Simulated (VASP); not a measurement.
TiSe under changes of volume

One of the cells (30.475 Å³/atom); the others are scaled copies at fixed shape and fractional positions:

```xyz
2
Lattice="0.0000 3.1236 3.1236 3.1236 0.0000 3.1236 3.1236 3.1236 0.0000" Properties=species:S:1:pos:R:3 pbc="T T T"
Ti    0.0000    0.0000    0.0000
Se    1.5618    1.5618    1.5618
```

The cell comes from a database or a generator and needn't be the stable form of this composition.

| Item | Value |
| --- | --- |
| Program | VASP 6.6.1 |
| Functional | PBE |
| Potentials or basis | VASP PAW PBE potentials, release 64 (Ti_sv, Se) |
| Cutoff | 520 eV |
| k mesh | 8 × 8 × 8 |
| Occupations | fermi-dirac, width 0.05 eV |
| Spin | no spin polarisation |

```tsv
volume (Å³/atom)	energy over the lowest point (meV/atom)	pressure (GPa)
28.085	0.00	-8.2
28.683	?	?
29.280	66.16	-9.3
30.475	139.97	-10.2
31.073	179.07	-10.5
31.670	219.34	-10.8
```

What does the run at 28.683 Å³/atom give?

Energy over the lowest point 31.97 meV/atom; pressure -8.8 GPa.

Worked out: A Birch-Murnaghan fit of order 3 (a polynomial in V^(-2/3)) to the other rows has no minimum within the range. It gives 32.01 meV/atom at 28.683 Å³/atom, against the run's 31.97, and -dE/dV = -8.9 GPa, against -8.8.

Energies are extrapolated to zero smearing.

Time and hardware: 6 timed runs behind this (PBE equation of state; inputs of 2 atoms) took 26 to 47 s of wall time each (median 34 s), on one MPI rank of AMD EPYC 7R43 (Zen 3). Launch command: `mpirun -np 1 vasp_std > vasp.out`. The hosts were shared with other jobs, which can slow a run.
